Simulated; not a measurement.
# ThGa2: the cost of one run

Computed with an electronic-structure code (DFT PBEsol, scalar-relativistic, plane waves, PAW, unless a step's input says otherwise).

2 further runs of the same task are left out: 2 that didn't finish.

### 1 The starting structure

It takes space group P6/mmm (No. 191, hexagonal). The conventional cell has a = 4.218 Å, b = 4.218 Å, c = 4.196 Å, α = 90.00°, β = 90.00°, γ = 120.00°. Th (site symmetry 6/mmm) has 12 Ga at 3.21 Å as nearest neighbours. Around Ga (site symmetry -6m2) lie 3 Ga at 2.44 Å.

Coordinates:

```cif
data_structure
_symmetry_space_group_name_H-M 'P 1'
_symmetry_Int_Tables_number 1
_cell_length_a 4.2181
_cell_length_b 4.2181
_cell_length_c 4.1956
_cell_angle_alpha 90.000
_cell_angle_beta 90.000
_cell_angle_gamma 120.000
_cell_volume 64.65
loop_
_atom_site_label
_atom_site_type_symbol
_atom_site_fract_x
_atom_site_fract_y
_atom_site_fract_z
_atom_site_occupancy
Th1 Th 0.00000 0.00000 0.00000 1
Ga1 Ga 0.33333 0.66667 0.50000 1
Ga2 Ga 0.66667 0.33333 0.50000 1
```

It is the result of an earlier relaxation at this level (volume 21.55 Å³/atom; gap on the mesh: none (metal)).

### 2 The bulk in the cell of the plane

The input, input.yaml:

```yaml
crystal:
  lattice:
    - [4.2181044089, 0.0, 0.0]
    - [-2.1090522044, 5.5630458874, 0.0]
    - [2.1090522044, 2.3987405233, 2.7550585302]
  atoms:
    - { symbol: Th, position: [0.0, 0.0, 0.0] }
    - { symbol: Ga, position: [0.8333333333, 0.5, 0.8333333333] }
    - { symbol: Ga, position: [0.1666666667, 0.5, 0.1666666667] }
basis:
  ecutwfc: 420
kpoints:
  mp_grid: { grid: [9, 6, 13] }
hamiltonian:
  xc: pbesol
scf:
  occupations: { method: gaussian, width: 0.1 }
output:
  forces: true
  stress: true
  eigenvalues: true
  write_density: true
  write_potential: true
  elf: true
  volumetric_format: npy
```

Launch:

```
dft run input.yaml --threads 2 --pin off --max-ram 5632MiB --backend cpu --events-out ev --progress --plain --runs-dir out
```

**Question.** How long does this run take on 2 threads of Arm Neoverse V2, shared host, and how much memory does it need?

About 19 s, with a peak of 0.68 GiB.
